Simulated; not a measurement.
Input

```yaml
crystal:
  lattice:
    - [-1.6419077497, 1.6419077497, 1.6419077497]
    - [1.6419077497, -1.6419077497, 1.6419077497]
    - [1.6419077497, 1.6419077497, -1.6419077497]
  atoms:
    - { symbol: Ta, position: [0.0, 0.0, 0.0] }
hamiltonian:
  xc: pbesol
  pseudopotentials:
    kind: paw_fr
    paw:
      Ta: "pseudopotentials/Ta.paw"
basis:
  ecutwfc: 420
  fft_grid_basis: typed
kpoints:
  mp_grid: { grid: [13, 13, 13], shift: [0, 0, 0] }
magnetization:
  noncollinear: true
  spin_orbit: true
scf:
  occupations: { method: fermi_dirac, width: 0.1 }
```

Output

```
Warning: the record states the generating functional pbe (its physics header spells it `PBE`), which answers neither for hamiltonian.xc's functional nor for the pbesol family's — results may be inconsistent (PPs are generated against a specific XC)
Engine: dft, x86_64-unknown-linux-gnu
Pseudopotentials: kind: paw_fr
Pseudopotential: Ta, paw_fr, valence charge 13, recommended cutoff 420 eV (normal) 
Functional definition: PBEsol
  exchange = pbesol_x
  correlation = pbesol_c
non-collinear run that drives no moment, with spin-orbit: no starting moment large enough to seed its density (crystal.atoms[].spin), no starting occupations that ask for one, no magnetisation constraint and no magnetic field, so the semilocal B_xc is pinned to zero
Crystal: 1 atoms, lattice volume = 17.705 Å³
Basis set: ecut = 420 eV, 369 PW (Γ)
Bands: 22, of which v1, the nominal top of the filled ones, is band 13 counted from 1 (12 counted from 0)
Symmetry: 48 space group operations + 48 with time reversal
Magnetic group: BNS 229.141 (UNI 1643), of the structure as read, at distance tolerance 2.6e-5 Å
k-points: 84 of 2197
Projection manifold: j_resolved (fully-relativistic pseudo-atomic orbitals)
Non-local potential: Ta, projectors of the file, l = 0: 3, l = 1: 4, l = 2: 4, l = 3: 2
PAW form: soft (Blöchl's): semilocal exchange-correlation on the pseudo side does not see the compensation charge
PAW frozen core: Ta, regenerated for the run's functional, and the local potential with it (the file was generated under x = pbe(κ = 0.804, μ = 0.2195149727645171), c = pbe(β = 0.06672455060314922))
PAW one-centre angular grid: Ta, 590 points (default); XC on 64 Gauss nodes
Initial density: superposition of atomic densities (chi_scale 0.1, normalization cell)
Initial wavefunctions: pseudopotential atomic-orbital guess
Functional: x = pbesol(κ = 0.804, μ = 0.12345679012345678), c = pbesol(β = 0.046)
SCF iter   1: F=—  HF=-9828.730971 eV  |F-HF|=—  |Δ(HF+E_count)|=         —  Δρ=4.16e-2  dr2=2.86e-1  dr2_m=0.00e0 (ungated)  ethr=3.10e-3  |M|=0.00e0 ∫|m|=0.00e0 μB  |m|>n=0.0e0 m-floor=0.0e0 τ_xc=0.0e0  β_m=0.30  ⟨swp⟩=6.3  Hψ=4782  notcnv=0  defer=2
SCF iter   2: F=—  HF=-9828.652177 eV  |F-HF|=—  |Δ(HF+E_count)|=   7.88e-2  Δρ=2.53e-2  dr2=8.59e-2  dr2_m=0.00e0 (ungated)  ethr=2.20e-3  |M|=0.00e0 ∫|m|=0.00e0 μB  |m|>n=0.0e0 m-floor=0.0e0 τ_xc=0.0e0  β_m=0.50  ⟨swp⟩=2.0  Hψ=1507  notcnv=0  defer=196
SCF iter   3: F=—  HF=-9828.632978 eV  |F-HF|=—  |Δ(HF+E_count)|=   1.92e-2  Δρ=5.16e-3  dr2=1.65e-3  dr2_m=0.00e0 (ungated)  ethr=6.61e-4  |M|=0.00e0 ∫|m|=0.00e0 μB  |m|>n=0.0e0 m-floor=0.0e0 τ_xc=0.0e0  β_m=0.67  ⟨swp⟩=2.9  Hψ=1532  notcnv=0  defer=204
SCF iter   4: F=—  HF=-9828.633850 eV  |F-HF|=—  |Δ(HF+E_count)|=   8.72e-4  Δρ=1.73e-4  dr2=1.83e-6  dr2_m=0.00e0 (ungated)  ethr=1.27e-5  |M|=0.00e0 ∫|m|=0.00e0 μB  |m|>n=0.0e0 m-floor=0.0e0 τ_xc=0.0e0  β_m=0.68  ⟨swp⟩=2.0  Hψ=1245  notcnv=0  defer=204
SCF iter   5: F=—  HF=-9828.633852 eV  |F-HF|=—  |Δ(HF+E_count)|=   1.99e-6  Δρ=4.27e-5  dr2=6.08e-8  dr2_m=0.00e0 (ungated)  ethr=7.69e-10  |M|=0.00e0 ∫|m|=0.00e0 μB  |m|>n=0.0e0 m-floor=0.0e0 τ_xc=0.0e0  β_m=0.84  ⟨swp⟩=3.0  Hψ=2316  notcnv=0
SCF iter   6: F=-9828.633852 eV  HF=-9828.633852 eV  |F-HF|=1.55e-9  |Δ(HF+E_count)|=   1.62e-8  Δρ=4.14e-6  dr2=2.35e-9  dr2_m=0.00e0 (ungated)  ethr=4.68e-10  |M|=0.00e0 ∫|m|=0.00e0 μB  |m|>n=0.0e0 m-floor=0.0e0 τ_xc=0.0e0  ⟨swp⟩=1.0  Hψ=2332  notcnv=0
SCF 1 converged in 6 iterations: F = -9828.633852 eV  dr2 = 2.35e-9
SCF converged after 6 iterations
Magnetization: |M| = 0.0000 μB,  M = (+0.0000, +0.0000, +0.0000) μB
Absolute magnetization: 0.0000 μB (∫|m|)
  site 0: m = (+0.0000, +0.0000, +0.0000) μB, |m| = 0.0000 μB  (R = 1.17 Å)
Free energy (F): -9828.633852 eV
Harris-Foulkes:  -9828.633852 eV  (|F-HF|=1.55e-9)
Internal energy: -9828.587797 eV  (E = F + TS)
E sigma→0 (E₀):  -9828.610825 eV
Entropy (-TS):   -0.046055 eV (-46.055 meV/atom)
Fermi energy:    18.798655 eV
--- Per-component energies (eV) ---
  E_band       = -102.973980
  E_kinetic    = 366.444503
  E_local      = -540.381259  (includes V_loc(G=0)·N_el)
  E_nonlocal   = 14.445697
  E_hartree    = 187.578252
  E_xc         = -216.762330
  E_vxc        = -203.723141  (∫ρ·V_xc dr)
  E_paw        = -8291.666171  (= ΣΔE_a)
  E_vpaw       = -114.917441  (= ΣTr[D̂ρ^β])
  E_aug_tail   = 0.000137  (compensation charges beyond the density's cutoff)
  E_ewald      = -1348.464992
  E_core_change = 0.218366  (= ΣΔE_core)
  E_smearing   = -0.046055  (= −TS)
  E_closure    = 0.000000  (closes the sum)
  Σ components = -9828.633852   (vs F -9828.633852, Δ=0.00e0)
```

Cost: the run behind this took 4.9 s of wall time on one thread (processor not recorded). The program was a development build.
